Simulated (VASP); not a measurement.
Write the native input for VASP 6.6.1 that does the following.

```
Task                   : relaxation of cell and atoms
Functional             : PBE
Potentials or basis    : VASP PAW PBE potentials, release 64 (Si, Te)
Cutoff                 : 600 eV
k mesh                 : 6 × 6 × 6
Occupations            : fermi-dirac, width 0.02 eV
Spin                   : no spin polarisation
Dipole correction      : no
Further INCAR settings : ALGO = Normal; EDIFF = 1e-07; IBRION = 2; EDIFFG = -0.005; NSW = 80; ISIF = 3
```

The structure of SiTe2 lies in POSCAR:

```
SiTe2
1.0
    0.0000000000      3.1609844100      3.1609844100
    3.1609844100      0.0000000000      3.1609844100
    3.1609844100      3.1609844100      0.0000000000
Si Te
1 2
Direct
    0.0000000000      0.0000000000      0.0000000000
    0.2500000000      0.2500000000      0.2500000000
    0.7500000000      0.7500000000      0.7500000000
```

The cell was built by a generator and needn't be a form met in nature.

One way to write it, as run:

INCAR

```
PREC     = Accurate       # precision mode
ENCUT    = 600            # plane-wave cutoff, eV
EDIFF    = 1E-7           # SCF threshold, eV
ISMEAR   = -1             # smearing method
SIGMA    = 0.02           # smearing width, eV
LREAL    = False          # projectors in reciprocal space
LASPH    = True           # aspherical terms in the spheres
NELM     = 100            # most SCF steps
ALGO     = Normal         # electronic algorithm
ISIF     = 3              # what is computed and relaxed
LWAVE    = False          # write WAVECAR
LCHARG   = False          # write CHGCAR
GGA      = PE             # functional
IBRION   = 2              # ionic algorithm
NSW      = 80             # ionic steps
EDIFFG   = -0.005         # ionic threshold
```

KPOINTS

```
regular mesh
0
Gamma
  6 6 6
```

Potentials or basis: VASP PAW PBE potentials, release 64 (Si, Te).

The run is started by

```console
$ cat potpaw_PBE.64/Si/POTCAR potpaw_PBE.64/Te/POTCAR > POTCAR
$ mpirun -np 1 vasp_std > vasp.out
```

It gave:

The relaxed volume is 27.98 Å³/atom. The relaxed cell is a = 4.914 Å, b = 4.914 Å, c = 4.914 Å, α = 60.00°, β = 60.00°, γ = 60.00°, the space group after relaxing (to 0.05 Å) is Fm-3m (No. 225) and the energy gained by relaxing is 412.6 meV/atom. The ionic steps are 5 and the pressure after relaxing is 0.0 GPa. The band gap on the k mesh is none (metal or under the smearing width).

Caveat: the volume moved by over 15 % at a fixed basis, so the end points are rough.

It took 81 s on 1 thread of Intel(R) Xeon(R) Platinum 8259CL CPU @ 2.50GHz (Skylake/Cascade Lake) (shared host), peak memory 0.22 GiB.
